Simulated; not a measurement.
SrTe in the antiNiAs structure: what the numbers say

The computed numbers are results of PBE, scalar-relativistic (no spin polarisation) in a plane-wave PAW code at 420 eV, Γ-centred 8×8×6 mesh, 0.05 eV Gaussian smearing; PAW files: the program's generated set soft_2.

This is a trial structure: the heavier alkaline earths' oxides and chalcogenides take the rock-salt structure.

The relaxed structure (symmetry read at 0.01 Å). Symmetry: P6_3/mmc, No. 194, hexagonal system. Conventional cell: a = 4.618 Å, b = 4.618 Å, c = 8.276 Å, α = 90.00°, β = 90.00°, γ = 120.00°. Sr (site symmetry -6m2) is surrounded by 6 Te at 3.37 Å. Around Te (site symmetry -3m) lie 6 Sr at 3.37 Å. (Neighbours are counted to 15 % beyond the shortest distance.)

Results at this level of theory:

```
Volume                                                : 38.21 Å³/atom
Band gap                                              : 1.45 eV
Smallest direct gap                                   : 1.65 eV
Bader charges                                         : Sr 1.43; Te -1.43 e
Formation energy from the elements (0 K, uncorrected) : -1.64 eV/atom
Bulk modulus (Birch–Murnaghan)                        : 31 GPa
Pressure derivative B0′                               : 4.1
Shear modulus (Hill)                                  : 17.7 GPa
Young's modulus                                       : 45 GPa
Poisson's ratio                                       : 0.26
Elastically stable                                    : yes
```

Should it be a metal or an insulator?

Formal charges Sr²⁺, Te²⁻ balance and leave closed shells on every ion, so a band insulator is expected, and the gap is 1.45 eV.

What fixes the bond lengths?

Shannon's ionic radii give a check on the bond lengths: Sr²⁺ with 6 neighbours 1.18 Å + Te²⁻ 2.21 Å = 3.39 Å against a computed mean of 3.37 Å. Sums and bonds agree within 3 %, so ion sizes set the bond lengths.

How ionic is it?

Bader charges against formal ones: Sr +1.43 (+2), Te −1.43 (−2). The cations give up 71 % of the formal charge; Bader charges stay under formal ones because the anions' density reaches into the cations' basins.

How stiff is it, in energy terms?

B0·V0 = 30.7 GPa × 38.21 Å³ = 7.33 eV/atom sets the scale: near the minimum ΔE ≈ ½ B0 V0 x², with x = V/V0 − 1, and a pressure of 0.3 GPa squeezes the volume by about 1 %. At the ends of the curve: x = −5.5 % predicts 11.1 meV/atom and the run gives 12.2; x = +10.0 % predicts 36.7 meV/atom and the run gives 31.1. The lopsidedness is anharmonic: atoms resist being pushed together more than being pulled apart.

Which Debye temperature follows from the elastic moduli?

K = 31 GPa and G = 17.7 GPa (Hill). With a density of 4.676 g/cm³ (mean mass 107.6 u, 38.21 Å³/atom), K = 31.0 and G = 17.70 GPa from the unrounded constants, v_l = √((K + 4G/3)/ρ) = 3420 m/s and v_t = √(G/ρ) = 1950 m/s. The mean [(1/v_l³ + 2/v_t³)/3]^(−1/3) is 2160 m/s, and θ_D = (ħ/k_B)(6π²/V)^(1/3) v_m ≈ 190 K, with V the volume an atom.

Kohn–Sham gaps of semilocal functionals lie under measured ones, often by a third or more. No spin–orbit coupling, a notable omission for heavy elements.

Wall-clock times with 4 atoms in the input, where recorded: PBE fixed-volume relaxation (7 runs), 10 to 16 s each; PBE single point, 32 s; PBE elastic-constant run, 2 min. They ran on 2 threads of Arm Neoverse V2. Launch command: `dft run input.yaml --threads 2 --pin off --max-ram 2662MiB --backend cpu --events-out ev --progress --plain --runs-dir out`. This isn't a like-for-like benchmark. The hosts were shared, so the times are rough. The program was a development build.
